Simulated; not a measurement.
Is this MgI2 structure a true minimum?

The structure comes from a generated guess, relaxed at this level; another structure or a mixture of phases may lie lower.

All numbers below come from DFT PBE, scalar-relativistic, plane waves, PAW. Settings: cutoff 420 eV, Γ-centred mesh 6×6×1 on the computed 3-atom cell, Gaussian smearing of 0.02 eV; no spin polarisation.

The cell below (3 atoms, layer group p-4m2 (No. 59)) is relaxed within its symmetry. Only a and b repeat, and vacuum parts the sheet from its images along c.

```yaml
crystal:
  periodic: [true, true, false]
  lattice:
    - [4.40182, 0.00000, 0.00000]
    - [0.00000, 4.40182, 0.00000]
    - [0.00000, 0.00000, 29.93452]
  atoms:
    - { symbol: Mg, position: [0.50000, 0.50000, 0.30066] }
    - { symbol: I, position: [0.00000, 0.50000, 0.35681] }
    - { symbol: I, position: [0.50000, 0.00000, 0.24450] }
```

For the test a repeat of it with 6 atoms (edges 8.80, 4.40 Å) was strained at random (σ = 1.5 % a component), the atoms were moved at random (σ = 0.15 Å), and all was relaxed again on a coarse 2×4×1 mesh (in the run’s order of axes) with 0.10 eV smearing, with no symmetry imposed.

Spin–orbit coupling, which can matter for I, is left out.

**Question.** What happens?

**Answer.** It returns, within 1 meV/atom of the unmoved cell on that mesh and with the same symmetry when read at 0.1 Å (P1 at 0.01 Å, so small strains and shifts remain). No instability shows in this cell; modes of other wave vectors, which need another repeat, aren't tested.

Wall-clock times, where recorded: PBE single point (6 atoms), 22 s; PBE cell relaxation (2 runs, 3 to 6 atoms), 32 s to 2.5 min each. They ran on one thread of Arm Neoverse V2. Launch command: `dft run input.yaml --threads 1 --pin off --max-ram 3072MiB --backend cpu --events-out ev --progress --plain --runs-dir out`. The times give a sense of scale, and aren't a controlled comparison. The hosts were shared, so the times are rough. The program was a development build.
